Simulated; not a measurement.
Structure relaxation of Pt2W

Method: DFT PBE, scalar-relativistic, plane waves, PAW. Cutoff 420 eV, Γ-centred k mesh, Gaussian smearing, no spin polarisation in the final step.

The start puts Pt2W on the beta-cristobalite structure type (Fd-3m, No. 227), with W in place of Si, Pt in place of O, at a guessed volume.

```
Pt W
1.0
     0.00000    3.75734    3.75734
     3.75734    0.00000    3.75734
     3.75734    3.75734    0.00000
Pt W
4 2
Direct
  0.62500 0.62500 0.62500
  0.12500 0.62500 0.62500
  0.62500 0.62500 0.12500
  0.62500 0.12500 0.62500
  0.50000 0.50000 0.50000
  0.75000 0.75000 0.75000
```

Steps on the 4×4×4 mesh (6 atoms). 12 of 16 steps are shown, and the free energy counts from the last. Trial steps that were taken back and renewals of the plane-wave basis can be among the rows.

| step | ΔF (meV/atom) | V (Å³/atom) | P (GPa) |
| --- | --- | --- | --- |
| 1 | 26609.4 | 17.68 | 644.57 |
| 2 | 17867.6 | 20.40 | 410.14 |
| 4 | 7567.9 | 26.63 | 162.04 |
| 5 | 4784.2 | 30.17 | 94.94 |
| 6 | 3110.0 | 34.12 | 44.19 |
| 8 | 2509.9 | 38.69 | -0.05 |
| 9 | 1310.7 | 38.69 | 34.24 |
| 11 | 218.5 | 47.59 | 9.30 |
| 12 | 37.9 | 52.87 | 2.37 |
| 13 | 21.5 | 54.95 | 0.35 |
| 15 | 0.1 | 56.00 | 0.21 |
| 16 | 0.0 | 56.00 | 0.21 |

A final relaxation ran on a 6×6×6 mesh. The relaxed crystal, Fd-3m (No. 227):

```
Pt W
1.0
     0.00000    5.52190    5.52190
     5.52190    0.00000    5.52190
     5.52190    5.52190    0.00000
Pt W
4 2
Direct
  0.62500 0.62500 0.62500
  0.12500 0.62500 0.62500
  0.62500 0.62500 0.12500
  0.62500 0.12500 0.62500
  0.50000 0.50000 0.50000
  0.75000 0.75000 0.75000
```

```
Volume per atom          : 56.12 Å³
Density                  : 5.66 g/cm³
Energy over the elements : 2.33 eV/atom
Gap on the 6×6×6 mesh    : 0 eV (a metal)
```

Energies over the elements count from the elements' standard structures at the same level, with no empirical corrections.

The final run used a 6×6×6 mesh on its 6-atom cell and 0.10 eV smearing. The k mesh leaves about 4 meV/atom of noise in metals. Spin–orbit coupling is left out.

A structure relaxed within its symmetry needn't be a true minimum.

Time and hardware: 5 timed runs behind this took 3.5 to 95 s of wall time each (median 4.2 s), on one thread (processor not recorded). For example: PBE single point, 4.1 s; PBE cell relaxation (2 runs), 57 to 95 s each. Each time covers all that its run computed. The program was a development build.
